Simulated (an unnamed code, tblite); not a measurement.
# BeS with GFN1-xTB from a Python script

These are simulated results from tblite 0.8.0, not measurements. The cell was built from a prototype and was relaxed with r2SCAN in plane waves (unnamed code). It may be hypothetical. It is a single sheet, repeated along a and b, with vacuum along c. All runs are without spin polarisation.

In-plane lattice: a = 3.449 Å, b = 3.449 Å, γ = 120.0°; thickness between the outer nuclei 0.00 Å. Be is surrounded by 3 S at 1.99 Å; S is surrounded by 3 Be at 1.99 Å.

tblite solves periodic systems at the zone centre alone, so the script builds a cluster of 3×3×1 conventional cells (18 atoms), which folds in a coarse mesh of k points.

The script, run.py:

```python
import json
from ase import Atoms
from ase.build import make_supercell
from ase.units import Bohr, GPa, Hartree
from tblite.interface import Calculator

atoms = Atoms(['Be', 'S'],
              cell=[[3.44874, 0.0, 0.0], [-1.72437, 2.986697, 0.0], [0.0, 0.0, 24.6]],
              scaled_positions=[[0.333333, 0.666667, 0.333333], [0.666667, 0.333333, 0.333333]],
              pbc=True)
cluster = make_supercell(atoms, [[3, 0, 0], [0, 3, 0], [0, 0, 1]])
calc = Calculator('GFN1-xTB', cluster.numbers, cluster.positions / Bohr, lattice=cluster.cell[:] / Bohr, periodic=cluster.pbc)
calc.set('temperature', 0.02 / Hartree)
calc.set('max-iter', 150)
res = calc.singlepoint()
levels = res.get('orbital-energies') * Hartree
nv = round(res.get('orbital-occupations').sum() / 2)
cells = len(cluster) // len(atoms)
out = {'energy_per_cell': res.get('energy') * Hartree / cells, 'homo': levels[nv - 1], 'lumo': levels[nv],
       'stress': (-res.get('virial') * Hartree / cluster.get_volume() / GPa).tolist(), 'charges': res.get('charges')[:len(atoms)].tolist(), 'electrons': 2 * nv / cells}
json.dump(out, open('results.json', 'w'))
for key, value in out.items():
    print(key, value)
```

Command: `python run.py`.

Output:

```
------------------------------------------------------------
  cycle        total energy    energy error   density error
------------------------------------------------------------
      1     -40.90764949240  -4.1123319E+01   9.2021176E-01
      2     -41.21210353021  -3.0445404E-01   5.2843373E-01
      3     -41.21307466444  -9.7113422E-04   1.6553557E-01
      4     -41.21365543387  -5.8076943E-04   4.8752731E-04
      5     -41.21365543363   2.3895552E-10   2.0689453E-04
      6     -41.21365543410  -4.7067061E-10   1.8173696E-07
------------------------------------------------------------

energy_per_cell -124.60896527694156
homo -9.568515928160137
lumo -5.7212321088288105
stress [[-0.2705927332366793, 5.394531135790571e-06, -3.6081828534409696e-16], [5.394531135974059e-06, -0.2705921158168769, 2.36280611213954e-16], [-3.6081828534409696e-16, 2.36280611213954e-16, 0.0632632299806409]]
charges [0.40392975925039876, -0.4039296337829944]
electrons 8.0
```

The cycle table is in hartree for the whole cluster, and the lines after it are in eV (the energy for one cell). The printed stress is in GPa and positive in compression, and the pressure is its mean diagonal, here averaged over the vacuum too.

GFN1-xTB gives a gap of 3.85 eV. On the same cell, plane-wave PBE (unnamed code, 12×12×1 k points and the special points) gives a gap of 4.48 eV and r2SCAN a gap of 5.06 eV; on shared hosts these took about 7.5 and 21 core-seconds on the 2-atom cell. Semilocal gaps usually lie below measured ones. xTB was fitted to molecules, so gaps, charges and pressures of solids can be far off, and the gap also depends on the size of the cluster.

xTB was fitted mostly to molecules, and a small cluster samples few k points, so gaps, pressures and kinks along a curve can be far from a solid's.
